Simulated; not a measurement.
**Guessed and relaxed cells of HoPt₂**

The cell of HoPt₂ is invented: species swapped into a database cell of LaRh2 (Fd-3m, No. 227), with Ho on the La sites and Pt on the Rh sites. Its size is a rough estimate.

start.cif

```cif
data_structure
_symmetry_space_group_name_H-M 'Fd-3m:1'
_symmetry_Int_Tables_number 227
_cell_length_a 7.5945
_cell_length_b 7.5945
_cell_length_c 7.5945
_cell_angle_alpha 90.000
_cell_angle_beta 90.000
_cell_angle_gamma 90.000
_cell_volume 438.02
loop_
_atom_site_label
_atom_site_type_symbol
_atom_site_symmetry_multiplicity
_atom_site_Wyckoff_symbol
_atom_site_fract_x
_atom_site_fract_y
_atom_site_fract_z
_atom_site_occupancy
Ho1 Ho 8 b 0.00000 0.00000 0.50000 1
Pt1 Pt 16 c 0.12500 0.12500 0.12500 1
```

All numbers below come from DFT PBE, scalar-relativistic, plane waves, PAW, and for the lanthanide a 4f-in-core norm-conserving potential. Cutoff 690 eV, Gaussian smearing, Γ-centred meshes. Cell and atoms relax first on a coarse mesh, the cell is then made exact in the group found at 0.06 to 0.08 Å, and last on a converged mesh; the steps can't lower the symmetry of their start. No spin polarisation.

end.cif

```cif
data_structure
_symmetry_space_group_name_H-M 'Fd-3m:1'
_symmetry_Int_Tables_number 227
_cell_length_a 7.6654
_cell_length_b 7.6654
_cell_length_c 7.6654
_cell_angle_alpha 90.000
_cell_angle_beta 90.000
_cell_angle_gamma 90.000
_cell_volume 450.40
loop_
_atom_site_label
_atom_site_type_symbol
_atom_site_symmetry_multiplicity
_atom_site_Wyckoff_symbol
_atom_site_fract_x
_atom_site_fract_y
_atom_site_fract_z
_atom_site_occupancy
Ho1 Ho 8 b 0.00000 0.00000 0.50000 1
Pt1 Pt 16 c 0.12500 0.12500 0.12500 1
```

The symmetry stays Fd-3m (No. 227). The end has the cubic Laves (C15) type. The volume per atom grows by 2.8 %, from 18.3 to 18.8 Å³. The shortest distance goes from 2.69 Å (Pt–Pt) to 2.71 Å (Pt–Pt).

```
Volume per atom                          : 18.77 Å³
Density                                  : 16.37 g/cm³
Formation energy                         : −1.12 eV/atom
Gap on the 8×8×8 mesh of the 6-atom cell : 0 eV (a metal)
```

Formation energies are uncorrected and refer to the elements' standard structures at the same level. Whether it is stable depends on the other phases of the system, which aren't compared here.

The last run used Gaussian smearing of 0.10 eV. These runs have no spin–orbit coupling, which can matter for Pt. Symmetry constrained the relaxation, so the result can be a saddle point.

The lanthanide is trivalent by construction, without f bands, f moments or other valences. The reference runs of the other elements, and any phases without the lanthanide, used 420 eV, which shifts energies against them by under 10 meV/atom. The lanthanide's reference is the lowest of its hcp, dhcp and fcc cells.

Of two of the runs behind this (PBE cell relaxation; inputs of 6 atoms), the shorter took 19 s of wall time and the longer 68 s, on one thread of Arm Neoverse V2. Launch command: `dft run input.yaml --threads 1 --pin off --max-ram 2816MiB --backend cpu --events-out ev --progress --plain --runs-dir out`. The hosts were shared, and the program was a development build.
